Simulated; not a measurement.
## Mn, fcc: geometry optimisation

Computed with DFT, BLYP, plane waves (420 eV) with PAW, scalar-relativistic. The PAW files were generated under PBE, with cores re-solved for the functional.

k-point mesh 15×15×15, Fermi-Dirac smearing 0.1 eV, no spin polarisation. Cell and atoms relax.

Starting structure:

```xyz
1
Lattice="0.0000 1.8044 1.8044 1.8044 0.0000 1.8044 1.8044 1.8044 0.0000" Properties=species:S:1:pos:R:3 pbc="T T T"
Mn    0.0000    0.0000    0.0000
```

Task: The pressure at the start is -11.7 GPa. By how much does the volume change?

Result: From 11.75 to 11.15 Å³ per atom, -5.1 %. The final cell has a = 3.546 Å.

Task: How much energy does the relaxation gain?

Result: 23.0 meV per atom.

Path of the relaxation (the plane waves are chosen anew near the end, which can shift the energy a little):

```tsv
step	E − E(final) (meV/atom)	V (Å³/atom)	P (GPa)	max force (eV/Å)
0	22.98	11.750	-11.68	0.000
1	1.35	11.294	-3.13	0.000
2	-0.12	11.136	0.31	0.000
3	-0.13	11.150	0.00	0.000
4	0.00	11.150	-0.02	0.000
```

Spin polarisation is off here; a magnetic state may lie lower.

The BLYP relaxation behind this took 5.3 s (wall time) on 2 threads (processor not recorded). The program was a development build.
